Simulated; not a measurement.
# YSb: a single-point run

Aim: a sound single-point run of YSb. The structure is shown as the input types it. The cell is built on a prototype (h-MgO type) and needn't be the phase found in nature.

Method: density functional or hybrid calculation with the settings of its input, plane waves (as first typed).

4 further runs of the same task are left out: 2 for a known fault of the program, 2 that didn't finish.

### Step 1. Starting point

It takes space group P6_3/mmc (No. 194, hexagonal). The conventional cell has a = 5.274 Å, b = 5.274 Å, c = 6.135 Å, α = 90.00°, β = 90.00°, γ = 120.00°. Y (site symmetry -6m2) is surrounded by 5 Sb at 3.05 to 3.07 Å. Sb (site symmetry -6m2) has 5 Y at 3.05 to 3.07 Å as nearest neighbours.

As a file:

```
CELL_PARAMETERS angstrom
5.27410 0.00000 0.00000
-2.63705 4.56751 0.00000
0.00000 0.00000 6.13530
ATOMIC_POSITIONS crystal
Y 0.33333 0.66667 0.25000
Y 0.66667 0.33333 0.75000
Sb 0.66667 0.33333 0.25000
Sb 0.33333 0.66667 0.75000
```

### Step 2. Running it

Input file input.yaml:

```yaml
crystal:
  lattice:
    - [5.2741048531, 0.0, 0.0]
    - [-2.6370524266, 4.567508785, 0.0]
    - [0.0, 0.0, 6.1353018478]
  atoms:
    - { symbol: "Y", position: [0.3333333333, 0.6666666667, 0.25] }
    - { symbol: "Y", position: [0.6666666667, 0.3333333333, 0.75] }
    - { symbol: Sb, position: [0.6666666667, 0.3333333333, 0.25] }
    - { symbol: Sb, position: [0.3333333333, 0.6666666667, 0.75] }
kpoints:
  mp_grid: { grid: [6, 6, 4] }
hamiltonian:
  xc: pbe
scf:
  occupations: { method: fermi_dirac, width: 0.02 }
  n_extra_bands: 5
  max_iter: 98
output:
  forces: true
  stress: true
  eigenvalues: true
basis:
  ecutwfc: 80
```

Command:

```bash
> dft run input.yaml --threads 4 --pin off --max-ram 3686MiB --backend cpu --events-out ev --progress --plain --runs-dir out
```

Q: Will this input give a usable result? If not, why, and what should change?

The program finished normally, with warnings (cutoff below recommended). It gives a pressure of -19 GPa, which is large.

Look at the input: basis.ecutwfc is 80. With so few plane waves the basis is incomplete by a wide margin. The potentials' recommended cutoff is 420 eV.

The test: delete basis.ecutwfc (the default then holds).

Of two timed runs behind this (inputs of 4 atoms), the shorter took 1.3 s of wall time and the longer 4 s, on 4 threads (processor not recorded). Of these: PBE single point, 4 s. The program was a development build.
